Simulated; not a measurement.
Computed with DFT PBE, scalar-relativistic, plane waves, PAW. Settings: cutoff 420 eV, Γ-centred meshes spaced at most about 0.3 Å⁻¹, and about 0.25 Å⁻¹ or finer for metals (2π included), Gaussian smearing. No spin polarisation.

Temperature and zero-point effects are left out.

**Question.** Which of these relaxed structures of Sc₂GaSbAs₂ is the lowest in energy?
A.

```
CELL_PARAMETERS angstrom
3.95839 0.00000 0.00000
0.00000 3.95839 0.00000
0.00000 0.00000 8.05145
ATOMIC_POSITIONS crystal
Sc 0.50000 0.00000 0.32341
Sc 0.00000 0.50000 0.67659
Ga 0.00000 0.00000 0.00000
Sb 0.50000 0.50000 0.00000
As 0.50000 0.00000 0.66348
As 0.00000 0.50000 0.33652
```

B.

```
CELL_PARAMETERS angstrom
4.43649 0.00000 0.00000
0.00000 4.43649 0.00000
0.00000 0.00000 8.11661
ATOMIC_POSITIONS crystal
Sc 0.00000 0.50000 0.00000
Sc 0.50000 0.00000 0.00000
Ga 0.00000 0.00000 0.50000
Sb 0.50000 0.50000 0.50000
As 0.00000 0.00000 0.19281
As 0.00000 0.00000 0.80719
```

C.

```
CELL_PARAMETERS angstrom
-2.62624 2.62624 5.58646
2.62624 -2.62624 5.58646
2.62624 2.62624 -5.58646
ATOMIC_POSITIONS crystal
Sc 0.75000 0.25000 0.50000
Sc 0.25000 0.75000 0.50000
Ga 0.00000 0.00000 0.00000
Sb 0.50000 0.50000 0.00000
As 0.22594 0.22594 0.00000
As 0.77406 0.77406 0.00000
```

**Answer.** A. The next of these, C, lies 208 meV/atom higher. Forms: A P-4m2; C I4/mmm; B P4/mmm. Counting As or Sb atoms around Ga and Sc (for each partner element, those within 1.25 times its shortest distance or 1.15 times the sum of covalent radii, where it is the nearest in units of that sum or under 1.3; a plus sign parts groups by distance over the sum of covalent radii): A has Sc 7, Ga 4; C has Sc 4+4, Ga 2; B has Sc 4, Ga 2+4. All come from invented guesses.

These runs have no spin–orbit coupling, which can matter for Sb. Cells relaxed within their symmetry can be saddle points. Some types were kept out of the candidates beforehand, so the set may lack a known form.
